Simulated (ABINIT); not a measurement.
The system is TePt.

```
CELL_PARAMETERS angstrom
0.00000 3.24504 3.24504
3.24504 0.00000 3.24504
3.24504 3.24504 0.00000
ATOMIC_POSITIONS crystal
Pt 0.00000 0.00000 0.00000
Te 0.25000 0.25000 0.25000
```

Measurements of this composition are mostly on another form, of space group No. 166.

Base run:

| Item | Value |
| --- | --- |
| Program | ABINIT 10.8.3 (patched build) |
| Functional | SCAN |
| Potentials or basis | JTH PAW PBE v2.0 |
| Cutoff | 517 eV |
| k mesh | 7 × 7 × 7 |
| Occupations | fermi-dirac, width 0.05 eV |
| Spin | no spin polarisation |

Its results: band gap on the k mesh none (metal or under the smearing width); pressure -14.2 GPa.

**Question.** After a change of settings the same cell gave: band gap on the k mesh none (metal or under the smearing width); pressure -6.6 GPa. Which change was it?
A. functional from SCAN to AM05
B. functional from SCAN to LDA
C. functional from SCAN to r2SCAN
D. functional from SCAN to BLYP

**Answer.** D.

Caveats: the PAW data sets were made with another functional, which shifts forces and pressure a little; spin-orbit coupling is left out, which moves the levels of the heavy elements.

Run times: 6 timed runs behind this (inputs of 2 atoms) took 83 s to 5.3 min of wall time each (median 90 s), on one thread of Arm Neoverse V2. For example: LDA band structure, 83 s; BLYP band structure, 88 s; r2SCAN band structure, 5.2 min; SCAN band structure, 5.3 min. Each time covers all that its run computed. The hosts were shared, so the times are rough.
